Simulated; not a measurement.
Computed with DFT PBE, scalar-relativistic, plane waves, PAW. All cells share a 420 eV cutoff and Γ-centred k meshes spaced at most about 0.3 Å⁻¹ (about 0.25 or finer for metals, 2π included). No spin polarisation.

These are static total energies at zero pressure.

Two relaxed structures of La2ZrO4:

A.

```xyz
14
Lattice="6.2973 0.0000 0.0000 0.0000 9.8017 0.0000 0.0000 0.0000 3.4601" Properties=species:S:1:pos:R:3 pbc="T T T"
La    3.5142    1.6689    1.7301
La    2.7831    8.1328    1.7301
La    0.3655    3.2320    1.7301
La    5.9318    6.5698    1.7301
Zr    3.1487    4.9009    0.0000
Zr    0.0000    0.0000    0.0000
O     4.0854    6.8078    0.0000
O     2.2119    2.9940    0.0000
O     1.9965    5.6049    1.7301
O     4.3008    4.1969    1.7301
O     0.9368    7.8948    0.0000
O     5.3606    1.9069    0.0000
O     5.1452    9.0977    1.7301
O     1.1522    0.7040    1.7301
```

B.

```xyz
7
Lattice="-2.0774 2.0774 6.9789 2.0774 -2.0774 6.9789 2.0774 2.0774 -6.9789" Properties=species:S:1:pos:R:3 pbc="T T T"
La    0.0000    0.0000    4.6723
La    0.0000    0.0000    9.2855
Zr    0.0000    0.0000    0.0000
O     0.0000    2.0774    0.0000
O     2.0774    0.0000    0.0000
O     0.0000    2.0774    3.4894
O     2.0774    0.0000    3.4894
```

Question: Which form is favoured at zero pressure, and by what margin per atom?

Answer: A is lower, by 10 meV/atom. A has space group Pbam (No. 55), 15.3 Å³/atom and no gap on its mesh; B has space group I4/mmm (No. 139), 17.2 Å³/atom and a gap of 0.33 eV. Counting O atoms around La and Zr (those within 1.25 times the shortest such distance or 1.15 times the sum of covalent radii; a plus sign parts nearer from farther groups), A has La 7, Zr 6 and B has La 4+4, Zr 4. The denser one is the lower, and pressure would at first widen the difference. In A, around La lie 6 O at 2.54–2.65 Å, 1 O at 2.88 Å, 5 La at 3.42–3.52 Å and 4 Zr at 3.68 Å; around Zr lie 6 O at 2.12–2.19 Å, 2 Zr at 3.46 Å and 8 La at 3.68 Å; O on its first site is surrounded by 1 Zr at 2.12 Å and 4 La at 2.54 Å; 1 more site not described. In B, La is surrounded by 4 O at 2.39 Å, 4 O at 3.10 Å and 4 Zr at 3.74 Å; Zr is surrounded by 4 O at 2.08 Å and 8 La at 3.74 Å; around O on a site of symmetry mmm lie 2 Zr at 2.08 Å; 1 more site not described. Both come from invented guesses.

For metals, differences of a few meV/atom aren't resolved. Kohn–Sham gaps at this level usually fall short of measured ones. Cells relaxed within their symmetry can be saddle points.
